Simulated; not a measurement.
# Settings compared: MnO2

input.yaml:

```yaml
crystal:
  lattice:
    - [4.42282626, 0.0, 0.0]
    - [0.0, 4.42282626, 0.0]
    - [0.0, 0.0, 2.90735226]
  atoms:
    - { symbol: Mn, position: [0.0, 0.0, 0.0], spin: 2.2 }
    - { symbol: Mn, position: [0.5, 0.5, 0.5], spin: -2.2 }
    - { symbol: O, position: [0.304, 0.304, 0.0] }
    - { symbol: O, position: [0.696, 0.696, 0.0] }
    - { symbol: O, position: [0.804, 0.196, 0.5] }
    - { symbol: O, position: [0.196, 0.804, 0.5] }
kpoints:
  mp_grid: { grid: [4, 4, 6], shift: [0, 0, 0] }
magnetization:
  spin_polarized: true
scf:
  occupations: { method: fermi_dirac }
hamiltonian:
  pseudopotentials: { kind: paw }
  xc: pbesol
basis:
  ecutwfc: 420
output:
  forces: true
  stress: true
  eigenvalues: true
relax:
  max_steps: 40
  cell: {}
```

Run with:

```bash
dft run input.yaml --threads 1 --pin off --max-ram 2560MiB --backend cpu --events-out ev --progress --plain --runs-dir out
```

Origin of the cell: a known structure type with other elements, at an estimated volume, so it need not be a known compound.

The smearing width isn't typed, so it takes its default of 0.1 eV.

Output of this run (shortened):

```
Pseudopotentials: kind: paw
Pseudopotential: Mn, paw, valence charge 15, recommended cutoff 420 eV (normal), Mn.paw
Pseudopotential: O, paw, valence charge 6, recommended cutoff 420 eV (normal), O.paw
Functional definition: PBEsol
  exchange = pbesol_x
  correlation = pbesol_c
Crystal: 6 atoms, lattice volume = 56.872 Å³
Basis set: ecut = 420 eV, 1121 PW (Γ), exchange–correlation on 60×60×40 points (8 copies of the dense FFT grid, shifted against one another)
Bands: 36, of which v1, the nominal top of the filled ones, is band 27 counted from 1 (26 counted from 0)
Symmetry: 8 space group operations
Space group: Cmmm (ITA 65), of the structure as read, at distance tolerance 3.8e-5 Å
Magnetic group: BNS 136.498 (UNI 1158), of the structure as read, at distance tolerance 3.8e-5 Å
k-points: 28 of 96
[… 7 lines left out …]
Starting moments: Σ|m| = 4.4 μB on 2 of 6 sites
Starting magnetic order: altermagnet, d-wave, planar spin-momentum locking; spin-degenerate planes through Γ normal to [0 1 0], [1 0 0] of the run's lattice
Functional: x = pbesol(κ = 0.804, μ = 0.123457), c = pbesol(β = 0.046)
SCF iter   1: F=—  HF=-9980.220509 eV  Δρ=5.85e-2  dr2=3.39e0  dr2_m=7.74e-1  M=-0.000 μB ∫|m|=4.787 μB  defer=3
SCF iter   2: F=—  HF=-9980.759419 eV  Δρ=3.91e-2  dr2=1.16e0  dr2_m=4.54e-1  M=-0.000 μB ∫|m|=4.893 μB  defer=4
SCF iter   3: F=—  HF=-9981.051476 eV  Δρ=1.57e-2  dr2=3.74e-1  dr2_m=6.23e-2  M=-0.000 μB ∫|m|=5.117 μB  defer=4
SCF iter   4: F=—  HF=-9981.039871 eV  Δρ=5.96e-3  dr2=4.47e-2  dr2_m=3.14e-3  M=0.000 μB ∫|m|=5.281 μB  defer=10
SCF iter   5: F=—  HF=-9981.081027 eV  Δρ=4.50e-3  dr2=1.29e-2  dr2_m=7.28e-3  M=0.000 μB ∫|m|=5.421 μB  defer=10
[… 3 lines left out …]
SCF iter   9: F=—  HF=-9981.083078 eV  Δρ=9.61e-5  dr2=1.66e-5  dr2_m=1.24e-6  M=-0.000 μB ∫|m|=5.436 μB  defer=10
SCF iter  10: F=—  HF=-9981.083120 eV  Δρ=8.41e-5  dr2=1.15e-5  dr2_m=9.22e-8  M=0.000 μB ∫|m|=5.437 μB  defer=10
SCF iter  11: F=—  HF=-9981.083120 eV  Δρ=1.62e-5  dr2=4.54e-7  dr2_m=7.03e-9  M=-0.000 μB ∫|m|=5.437 μB  defer=10
SCF iter  12: F=—  HF=-9981.083120 eV  Δρ=9.78e-6  dr2=1.52e-7  dr2_m=9.34e-10  M=0.000 μB ∫|m|=5.437 μB  defer=10
SCF iter  13: F=-9981.083120 eV  HF=-9981.083120 eV  Δρ=4.22e-6  dr2=3.37e-8  dr2_m=6.09e-10  M=0.000 μB ∫|m|=5.437 μB
relax step   1: F+E_penalty+E_count = -9981.083119 eV  Δ(F+E_penalty+E_count) = +0.000e0 eV  max|allowed force component| = 1.608e-1 eV/Å  Δτ_max = 0.0000 Å  P = -12.197 GPa  Ω = 56.872 Å³  ( […]
relax step   2: F+E_penalty+E_count = -9981.185380 eV  Δ(F+E_penalty+E_count) = -1.023e-1 eV  max|allowed force component| = 9.735e-2 eV/Å  Δτ_max = 0.0024 Å  P = -5.943 GPa  Ω = 55.355 Å³  e […]
relax step   3: F+E_penalty+E_count = -9981.220070 eV  Δ(F+E_penalty+E_count) = -3.469e-2 eV  max|allowed force component| = 4.625e-3 eV/Å  Δτ_max = 0.0011 Å  P = +0.607 GPa  Ω = 53.997 Å³  e […]
relax step   4: F+E_penalty+E_count = -9981.219532 eV  Δ(F+E_penalty+E_count) = +5.377e-4 eV  max|allowed force component| = 1.828e-3 eV/Å  Δτ_max = 0.0002 Å  P = -0.010 GPa  Ω = 54.121 Å³  e […]
relax step   5: F+E_penalty+E_count = -9981.219535 eV  Δ(F+E_penalty+E_count) = -2.822e-6 eV  max|allowed force component| = 1.066e-5 eV/Å  Δτ_max = 0.0000 Å  P = -0.001 GPa  Ω = 54.121 Å³  e […]
relax step   6: F+E_penalty+E_count = -9981.207507 eV  Δ(F+E_penalty+E_count) = +1.203e-2 eV  max|allowed force component| = 3.980e-4 eV/Å  Δτ_max = 0.0000 Å  P = -0.430 GPa  Ω = 54.121 Å³  stress off target by 5.32e-1 GPa […]
relax step   7: F+E_penalty+E_count = -9981.208165 eV  Δ(F+E_penalty+E_count) = -6.586e-4 eV  max|allowed force component| = 1.273e-3 eV/Å  Δτ_max = 0.0003 Å  P = +0.001 GPa  Ω = 54.033 Å³  e […]
relax step   8: F+E_penalty+E_count = -9981.207480 eV  Δ(F+E_penalty+E_count) = +6.854e-4 eV  max|allowed force component| = 1.247e-3 eV/Å  Δτ_max = 0.0000 Å  P = -0.014 GPa  Ω = 54.033 Å³  stress off target by 1.74e-2 GPa […]
SCF 8 converged in 8 iterations: F = -9981.207480 eV  dr2 = 1.48e-11
basis re-selected at this cell: Δ(F+E_penalty+E_count) = +6.854e-4 eV, ΔP = -0.015 GPa vs the last step (what re-selecting the basis moved, of the pressure what is left beyond the Pulay corre […]
SCF converged after 8 iterations
Magnetization: 0.0000 μB (27.0000 up, 27.0000 down)
Absolute magnetization: 5.2448 μB (∫|ρ↑−ρ↓|, with the PAW one-centre terms)
Spin contamination: 2.5249 ħ² per cell (⟨S²⟩ above its minimum at these occupations)
Per-site moments (μB) at R_I (Å): [(2.119481, 0.769004), (-2.119482, 0.769007), (-0.047480, 0.769007), (-0.047480, 0.769007), (0.047481, 0.769004), (0.047481, 0.769004)]
Free energy (F): -9981.207480 eV
Harris-Foulkes:  -9981.207480 eV  (|F-HF|=1.27e-11)
Internal energy: -9981.156813 eV  (E = F + TS)
E sigma→0 (E₀):  -9981.182146 eV
Entropy (-TS):   -0.050667 eV (-8.444 meV/atom)
Fermi energy:    11.320644 eV
--- Per-component energies (eV) ---
  E_band       = -562.281271
  E_kinetic    = 1301.292371
  E_local      = -5393.955986  (includes V_loc(G=0)·N_el)
  E_nonlocal   = 667.885061
  E_hartree    = 2120.579253
  E_xc         = -516.767525
  E_vxc        = -663.793030  (∫ρ·V_xc dr)
  E_paw        = -3137.542356  (= ΣΔE_a)
  E_vpaw       = -714.877901  (= ΣTr[D̂ρ^β])
  E_aug_tail   = 0.009891  (compensation charges beyond the density's cutoff)
  E_ewald      = -5023.137974
  E_core_change = 0.480452  (= ΣΔE_core)
  E_smearing   = -0.050667  (= −TS)
  Σ components = -9981.207480   (vs F -9981.207480, Δ=0.00e0)
--- Forces (eV/Å), atoms counted from 1 ---
  atom   1  Mn     0.000000     0.000000     0.000000
  atom   2  Mn     0.000000     0.000000     0.000000
  atom   3  O     -0.001187    -0.001187     0.000000
  atom   4  O      0.001187     0.001187     0.000000
  atom   5  O     -0.001247     0.001247     0.000000
  atom   6  O      0.001247    -0.001247     0.000000
  max |Σ_I F_I| component: 0.00e0 eV/Å
--- Stress (GPa, compression-positive) ---
       -0.015782      -0.001639       0.000000
       -0.001639      -0.015782       0.000000
        0.000000       0.000000      -0.009373
  P = ⅓ Tr σ = -0.0136 GPa (-0.136 kbar)
--- Relaxed structure (6 steps of the walk, 6 accepted, 2 SCFs on fresh bases) ---
  F+E_penalty+E_count = -9981.207480 eV   max|allowed force component| = 1.247e-3 eV/Å   (the final SCF, on the basis selected at the relaxed cell)
  cell:  # Å, volume = 54.0327 Å³
    - [4.371424, 1.467e-5, 0.0]
    - [1.467e-5, 4.371424, 0.0]
    - [0.0, 0.0, 2.827552]
  atoms:
    - { symbol: Mn, position: [0.0, 0.0, 0.0] }
    - { symbol: Mn, position: [0.500000, 0.500000, 0.500000] }
    - { symbol: O, position: [0.303435, 0.303435, 0.0] }
    - { symbol: O, position: [0.696565, 0.696565, 0.0] }
    - { symbol: O, position: [0.803435, 0.196565, 0.500000] }
    - { symbol: O, position: [0.196565, 0.803435, 0.500000] }
```

The same input was run again with these changes:

1. `hamiltonian.hubbard` default → { sites: [{ species: Mn, l: d, u_eff: 3.0 }], double_counting: fll }; `crystal.symmetry` default → { detect: false }
2. `hamiltonian.xc` pbesol → pbe; `basis.ecutrho_ratio` default → 12; `basis.ecutwfc` 420 → "25.7 Ry"
3. `relax.f_tol` default → 0.005; `relax.max_displacement` default → 0.1
4. `basis.ecutwfc` 420 → "250 eV"

```tsv
run	end	SCF iterations	volume (Å³/atom)	max force component (eV/Å)	moment (μB)	ΔE(σ→0) (meV/atom)
base	converged	75	9.01	0.001	0.00	0
1	converged	71	9.19	0.000	0.00	–
2	converged	112	9.36	0.000	0.00	–
3	converged	74	9.01	0.003	0.00	0.00
4	relaxation steps ran out	315	–	–	–	–
```

Energies are compared only where functional, datasets, charge and starting cell are the same.

Not properties of the system: run 2 (too coarse or loose: `basis.ecutwfc` = "25.7 Ry").

Caveats of the base run: one start, so the magnetic state may not be the lowest; the k mesh is coarse if the cell is a metal; the relaxation held the start's symmetry, so the end may be a saddle point.

Run 1: the displaced walk ended near the symmetry of the start; the end state was compared with a single point and may differ; the program displaced the start to leave a saddle point.
Run 2: the cutoff lies below the datasets' advice.

Time of the base run: 59 s on 1 thread of Arm Neoverse V2 (shared host), peak memory 0.4 GiB, from the program's own first density.
